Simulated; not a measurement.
**ZnTe: LAPW beside PAW**

Does the method matter for ZnTe? The same cell, functional and mesh are run with LAPW, all electrons and PAW with frozen cores. These runs are one point of a series: spin-orbit coupling on, functional pbe.

Program: an electronic-structure code. Level of theory: DFT PBE, with the methods named in each step. These are calculated values, not measurements.

### Step 1. The starting structure

The structure is cubic, space group F-43m (No. 216). Conventional cell: a = 6.111 Å, b = 6.111 Å, c = 6.111 Å, α = 90.00°, β = 90.00°, γ = 90.00°. Around Zn (site symmetry -43m) lie 4 Te at 2.65 Å. Te (site symmetry -43m) is surrounded by 4 Zn at 2.65 Å.

As a file:

```
CELL_PARAMETERS angstrom
0.00000 3.05561 3.05561
3.05561 0.00000 3.05561
3.05561 3.05561 0.00000
ATOMIC_POSITIONS crystal
Zn 0.50000 0.50000 0.50000
Te 0.75000 0.75000 0.75000
```

Structure from a Materials Project entry, not relaxed further.

Atoms are numbered in the order of the input: Zn1, Te2.

### Step 2. LAPW, all electrons

File input.yaml:

```yaml
crystal:
  lattice:
    - [0.0, 3.0556145602, 3.0556145602]
    - [3.0556145602, 0.0, 3.0556145602]
    - [3.0556145602, 3.0556145602, 0.0]
  atoms:
    - { symbol: Zn, position: [0.5, 0.5, 0.5] }
    - { symbol: Te, position: [0.75, 0.75, 0.75] }
kpoints:
  mp_grid: { grid: [7, 7, 7] }
  band_path:
    path:
      - [0.0, 0.0, 0.0]
      - [-0.5, -0.5, 0.0]
      - [-0.375, -0.375, 0.25]
      - [-0.375, 0.0, 0.375]
      - [0.0, 0.0, 0.0]
      - [0.0, 0.0, 0.5]
      - [-0.5, -0.25, 0.25]
      - [-0.5, -0.5, 0.0]
    npoints: 5
scf:
  occupations: { method: fermi_dirac, width: 0.03 }
hamiltonian:
  xc: pbe
  pseudopotentials: { kind: all_electron, lapw: { basis_error: 0.001 } }
output:
  forces: true
  stress: true
  eigenvalues: true
magnetization:
  noncollinear: true
  spin_orbit: true
```

Launch:

```
$ dft run input.yaml --threads 1 --pin off --max-ram 2048MiB --backend cpu --events-out ev --progress --plain --runs-dir out
```

Log:

```text
LAPW: plane waves up to 8.552 Å⁻¹, error target 1.0e-3 eV per atom; Dirac's equation on spinors; Zn in spheres of 1.305 Å, 20 of its electrons in bands; Te in spheres of 1.341 Å, 24 of its electrons in bands
Engine: dft
Pseudopotentials: kind: all_electron
Pseudopotential: Zn, LAPW, valence charge 20, Dirac's equation, gaussian nucleus
Pseudopotential: Te, LAPW, valence charge 24, Dirac's equation, gaussian nucleus
Functional definition: PBE
  parameter kappa = 0.804
  parameter beta = 0.06672455060314922
  exchange = pbe_x(kappa = kappa, mu = beta*pi^2/3)
  correlation = pbe_c(beta = beta)
non-collinear run that drives no moment, with spin-orbit: no starting moment large enough to seed its density (crystal.atoms[].spin), no starting occupations that ask for one, no magnetisation constraint and no magnetic field, so the semilocal B_xc is pinned to zero
Crystal: 2 atoms, lattice volume = 57.059 Å³
Basis set: ecut = 278.6680495751383 eV, 609 PW (Γ), exchange–correlation at level 2
Bands: 54, of which v1, the nominal top of the filled ones, is band 44 counted from 1 (43 counted from 0)
Symmetry: 24 space group operations + 24 with time reversal
Magnetic group: BNS 216.75 (UNI 1577), of the structure as read, at distance tolerance 3.8e-5 Å
k-points: 20 of 343 (time reversal used)
Non-local potential: Zn, projectors of the file, none
Non-local potential: Te, projectors of the file, none
Initial density: superposition of atomic densities (chi_scale 0.1, normalization cell, long waves kept (reshape's long-wave potential 0.00 eV rms))
Initial wavefunctions: plane waves of lowest kinetic energy (no species holds an atomic orbital)
Functional: x = pbe(κ = 0.804, μ = 0.2195149727645171), c = pbe(β = 0.06672455060314922)
iter 1 solved again at ethr=8.78e-4 eV; its pass at ethr=1.00e-1 eV (dr2=3.86e-1 eV) is discarded
SCF iter   1: F=—  HF=-233823.696451 eV  |F-HF|=—  |Δ(HF+E_count)|=         —  Δρ=2.11e-2  dr2=3.87e-1  dr2_m=0.00e0 (ungated)  ethr=8.78e-4  |M|=0.00e0 ∫|m|=0.00e0 μB  β_m=0.30  ⟨swp⟩=2.1  Hψ=6930  notcnv=0
preconditioner: auto → none  [insulator: Δε(μ)=1.143 eV  Ē_g=11.116 eV  σ=0.030 eV  W_gap=1.00  n_scr=14 (ndim 8)  ℏωp=20.9 eV  f_vac=0.177  D(μ)=0.00/eV (n_scr^D=0)  ε∞_Penn≈4.5]
SCF iter   2: F=—  HF=-233823.536945 eV  |F-HF|=—  |Δ(HF+E_count)|=   1.60e-1  Δρ=1.15e-2  dr2=8.11e-2  dr2_m=0.00e0 (ungated)  ethr=8.78e-4  |M|=0.00e0 ∫|m|=0.00e0 μB  β_m=0.34  ⟨swp⟩=2.1  Hψ=3213  notcnv=0
SCF iter   3: F=—  HF=-233823.519835 eV  |F-HF|=—  |Δ(HF+E_count)|=   1.71e-2  Δρ=6.70e-3  dr2=2.27e-2  dr2_m=0.00e0 (ungated)  ethr=1.84e-4  |M|=0.00e0 ∫|m|=0.00e0 μB  β_m=0.43  ⟨swp⟩=2.0  Hψ=3191  notcnv=0
iter 4 solved again at ethr=3.42e-6 eV; its pass at ethr=5.17e-5 eV (dr2=1.50e-3 eV) is discarded
SCF iter   4: F=—  HF=-233823.517763 eV  |F-HF|=—  |Δ(HF+E_count)|=         —  Δρ=1.83e-3  dr2=1.50e-3  dr2_m=0.00e0 (ungated)  ethr=3.42e-6  |M|=0.00e0 ∫|m|=0.00e0 μB  β_m=0.53  ⟨swp⟩=2.0  Hψ=5383  notcnv=0
the basis was enlarged: its passes take 423.8 KiB over the memory plan, 1 of 1 planned eigensolver slots
SCF iter   5: F=—  HF=-233823.518120 eV  |F-HF|=—  |Δ(HF+E_count)|=   3.57e-4  Δρ=2.03e-4  dr2=1.89e-5  dr2_m=0.00e0 (ungated)  ethr=3.42e-6  |M|=0.00e0 ∫|m|=0.00e0 μB  β_m=0.56  ⟨swp⟩=2.0  Hψ=3014  notcnv=0
SCF iter   6: F=—  HF=-233823.518140 eV  |F-HF|=—  |Δ(HF+E_count)|=   1.97e-5  Δρ=5.21e-5  dr2=1.15e-6  dr2_m=0.00e0 (ungated)  ethr=4.30e-8  |M|=0.00e0 ∫|m|=0.00e0 μB  β_m=0.72  ⟨swp⟩=3.0  Hψ=3124  notcnv=0
SCF iter   7: F=-233823.518143 eV  HF=-233823.518143 eV  |F-HF|=2.54e-8  |Δ(HF+E_count)|=   3.15e-6  Δρ=4.66e-6  dr2=1.14e-8  dr2_m=0.00e0 (ungated)  ethr=2.62e-9  |M|=0.00e0 ∫|m|=0.00e0 μB  ⟨swp⟩=3.0  Hψ=3198  notcnv=0
SCF 1 converged in 7 iterations: F = -233823.518143 eV  dr2 = 1.14e-8
NSCF: frozen V_eff on 36 k-points
SCF converged after 7 iterations
Magnetization: |M| = 0.0000 μB,  M = (+0.0000, +0.0000, +0.0000) μB
Absolute magnetization: 0.0000 μB (∫|m|)
  site 0: m = (+0.0000, +0.0000, +0.0000) μB, |m| = 0.0000 μB  (R = 1.31 Å)
  site 1: m = (+0.0000, +0.0000, +0.0000) μB, |m| = 0.0000 μB  (R = 1.34 Å)
Free energy (F): -233823.518143 eV
Harris-Foulkes:  -233823.518143 eV  (|F-HF|=2.54e-8)
Internal energy: -233823.518143 eV  (E = F + TS)
E sigma→0 (E₀):  -233823.518143 eV
Fermi energy:    9.656336 eV
--- Per-component energies (eV) ---
  E_band       = -1777.556826
  E_kinetic    = 245363.042648
  E_xc         = -6744.960086
  E_electrostatic = -472441.600705  (all electrons and nuclei)
  E_smearing   = -0.000000  (= −TS)
  E_closure    = 0.000000  (closes the sum)
  E_atoms      = -233818.322959  (free atoms, spherical and without spin; not in F)
  Σ components = -233823.518143   (vs F -233823.518143, Δ=0.00e0)
  Basis errors (estimates in eV, not in F): energy 4.3e-4 per atom: plane waves 4.0e-4 (2.3e-4 summed), levels above the bands 8.7e-117, relativity 5.8e-8, radial functions 3.0e-5, core shells 1.9e-8; eigenvalues (radial functions only) 1.3e-6; not estimated: angular momenta, meshes, grids; target (lapw.basis_error) 1.0e-3; muffin-tin radii Zn 1.305 Å, Te 1.341 Å
--- Forces (eV/Å), atoms counted from 1 ---
  atom   1  Zn    -0.00000000     0.00000000     0.00000000
  atom   2  Te     0.00000000    -0.00000000    -0.00000000
  max |Σ_I F_I| component: 4.74e-17 eV/Å
--- Stress (GPa, compression-positive) ---
        1.628108      -0.000000      -0.000000
       -0.000000       1.628108       0.000000
       -0.000000       0.000000       1.628108
  P = ⅓ Tr σ = 1.6281 GPa (16.281 kbar)
--- Band table (eV; the first three rows and the last of 20) ---
  k-point 0: bands = ["-149.8502", "-149.8502", "-116.8118", "-116.8118", "-106.6796", "-106.6796", "-96.9723", "-96.9723", "-96.9723", "-96.9723", "-73.0557", "-73.0557", "-69.9907", "-69.9907", "-69.9907", "-69.9907", "-28.1466", "-28.1466", "-28.1466", "-28.1466", "-26.6868", "-26.6868", "-26.6809", "-26.6809", "-26.6809", "-26.6809", "-2.8557", "-2.8557", "1.8723", "1.8723", "1.8723", "1.8723", "2.1118", "2.1118", "2.3139", "2.3139", "2.3139", "2.3139", "8.2816", "8.2816", "9.1695", "9.1695", "9.1695", "9.1695", "10.1223", "10.1223", "13.2202", "13.2202", "13.3422", "13.3422", "13.3422", "13.3422", "16.1879", "16.1879"]
  k-point 1: bands = ["-149.8502", "-149.8502", "-116.8118", "-116.8118", "-106.6796", "-106.6796", "-96.9723", "-96.9723", "-96.9723", "-96.9723", "-73.0557", "-73.0557", "-69.9907", "-69.9907", "-69.9907", "-69.9907", "-28.1465", "-28.1465", "-28.1464", "-28.1464", "-26.6867", "-26.6867", "-26.6809", "-26.6809", "-26.6807", "-26.6807", "-2.7192", "-2.7192", "1.8675", "1.8874", "1.8880", "1.8880", "2.1257", "2.1257", "2.3084", "2.3097", "2.3097", "2.3313", "7.1977", "7.1977", "8.4380", "8.4380", "8.9450", "8.9518", "11.0160", "11.0160", "13.5595", "13.5595", "13.6000", "13.6000", "13.6658", "13.6758", "17.1943", "17.1943"]
  k-point 2: bands = ["-149.8502", "-149.8502", "-116.8118", "-116.8118", "-106.6796", "-106.6796", "-96.9723", "-96.9723", "-96.9723", "-96.9723", "-73.0557", "-73.0557", "-69.9907", "-69.9907", "-69.9907", "-69.9907", "-28.1464", "-28.1464", "-28.1461", "-28.1461", "-26.6863", "-26.6863", "-26.6810", "-26.6810", "-26.6803", "-26.6803", "-2.3753", "-2.3753", "1.8742", "1.8993", "1.9488", "1.9488", "2.1665", "2.1665", "2.3148", "2.3148", "2.3216", "2.3506", "5.3220", "5.3220", "8.0184", "8.0184", "8.5417", "8.5493", "10.9366", "10.9366", "13.9479", "13.9479", "14.0398", "14.0514", "15.2874", "15.2874", "17.2378", "17.2378"]
  k-point 19: bands = ["-149.8502", "-149.8502", "-116.8118", "-116.8118", "-106.6796", "-106.6796", "-96.9723", "-96.9723", "-96.9723", "-96.9723", "-73.0557", "-73.0557", "-69.9907", "-69.9907", "-69.9907", "-69.9907", "-28.1462", "-28.1460", "-28.1458", "-28.1458", "-26.6859", "-26.6857", "-26.6805", "-26.6804", "-26.6802", "-26.6801", "-1.7101", "-1.7097", "1.9281", "1.9536", "1.9842", "2.1294", "2.2146", "2.2675", "2.3302", "2.3551", "2.5250", "2.5998", "3.9372", "4.1778", "5.6691", "6.0334", "6.6983", "6.8290", "12.4678", "12.6452", "13.8974", "14.1545", "15.0180", "15.0925", "15.6433", "15.6552", "18.2323", "18.4988"]
```

It took 96 s on 1 thread of Arm Neoverse V1, shared host; peak memory 0.47 GiB.

This run gives: pressure 1.63 GPa; gap 0.95 eV, direct at Γ.

At the corners of the path (eV, zero at the valence-band top):

```
point  band 41  band 42  band 43  band 44  band 45  band 46  band 47
    Γ     0.00     0.00     0.00     0.00     0.95     0.95     4.05
    X    -2.64    -2.64    -2.25    -2.25     1.99     1.99     2.14
    U    -3.52    -3.20    -2.08    -2.04     2.37     2.40     4.35
    K    -3.52    -3.20    -2.08    -2.04     2.37     2.40     4.35
    Γ     0.00     0.00     0.00     0.00     0.95     0.95     4.05
    L    -1.44    -1.44    -0.93    -0.93     1.50     1.50     4.76
    W    -3.38    -2.92    -2.84    -2.77     3.97     4.40     4.58
    X    -2.64    -2.64    -2.25    -2.25     1.99     1.99     2.14
```

### Step 3. PAW with frozen cores

Edit input.yaml of step 2 so:

```diff
@@ -25,3 +25,3 @@
   xc: pbe
-  pseudopotentials: { kind: all_electron, lapw: { basis_error: 0.001 } }
+  pseudopotentials: { kind: paw_fr }
 output:
@@ -30,2 +30,3 @@
   eigenvalues: true
+  efg: { contact_densities: true }
 magnetization:
```

Launch:

```
$ dft run input.yaml --threads 1 --pin off --max-ram 2048MiB --backend cpu --events-out ev --progress --plain --runs-dir out
```

Log, shortened:

```text
[...]
Pseudopotentials: kind: paw_fr
Pseudopotential: Zn, paw_fr, valence charge 12, recommended cutoff 420 eV (normal)#standard-fr
Pseudopotential: Te, paw_fr, valence charge 16, recommended cutoff 420 eV (normal)#standard-fr
[... 1 set-up line as earlier in the session ...]
[...]
non-collinear run that drives no moment, with spin-orbit: no starting moment large enough to seed its density (crystal.atoms[].spin), no starting occupations that ask for one, no magnetisation constraint and no magnetic field, so the semilocal B_xc is pinned to zero
Crystal: 2 atoms, lattice volume = 57.059 Å³
Basis set: ecut = 420 eV, 1139 PW (Γ), exchange–correlation on 60×60×60 points (8 copies of the dense FFT grid, shifted against one another)
Bands: 36, of which v1, the nominal top of the filled ones, is band 28 counted from 1 (27 counted from 0)
[... 1 set-up line as earlier in the session ...]
[...]
NSCF: frozen V_eff on 36 k-points
SCF converged after 9 iterations
Magnetization: |M| = 0.0000 μB,  M = (+0.0000, +0.0000, +0.0000) μB
Absolute magnetization: 0.0000 μB (∫|m|)
  site 0: m = (+0.0000, +0.0000, +0.0000) μB, |m| = 0.0000 μB  (R = 1.09 Å)
  site 1: m = (+0.0000, +0.0000, +0.0000) μB, |m| = 0.0000 μB  (R = 1.09 Å)
Free energy (F): -10302.687367 eV
[...]
E sigma→0 (E₀):  -10302.687367 eV
Fermi energy:    7.705200 eV
[...]
--- Forces (eV/Å), atoms counted from 1 ---
  atom   1  Zn     0.00000000    -0.00000000    -0.00000000
  atom   2  Te    -0.00000000     0.00000000    -0.00000000
[...]
--- Stress (GPa, compression-positive) ---
        1.616570       0.000000      -0.000000
        0.000000       1.616570       0.000000
        0.000000       0.000000       1.616570
  P = ⅓ Tr σ = 1.6166 GPa (16.166 kbar)
--- Band table (eV; the first three rows and the last of 20) ---
[...]
```

Run time: 29 s. Hardware: 1 thread of Arm Neoverse V1, shared host; peak memory 0.64 GiB.

In short: pressure 1.62 GPa; gap 0.95 eV, direct at Γ.

### Step 4. The methods compared

Highest filled and lowest empty level at the labelled points (eV from each run's valence-band top):

```
point  LAPW top  LAPW bottom  PAW top  PAW bottom
    Γ      0.00         0.95     0.00        0.95
    X     -2.25         1.99    -2.25        1.99
    U     -2.04         2.37    -2.04        2.37
    K     -2.04         2.37    -2.04        2.37
    Γ      0.00         0.95     0.00        0.95
    L     -0.93         1.50    -0.93        1.50
    W     -2.77         3.97    -2.77        3.97
    X     -2.25         1.99    -2.25        1.99
```

```
method  pressure (GPa)  gap (eV)  SCF cycles  time
  LAPW            1.63      0.95           7  96 s
   PAW            1.62      0.95           9  29 s
```

### Step 5. Summary of results

```
  quantity                    value
  pressure  LAPW 1.63, PAW 1.62 GPa
gap (LAPW)     0.95 eV, direct at Γ
```

What this shows: At this geometry the cell is under compression of 1.6 GPa, so it would expand if let go. The gap is 0.95 eV, direct at Γ. It is the Kohn-Sham gap of a semilocal functional. PAW lies -0.01 GPa from LAPW in pressure and less than 0.01 eV in the gap. The price, with the outputs that each input asks for: 96 s for LAPW against 29 s for PAW, about 3 to one.
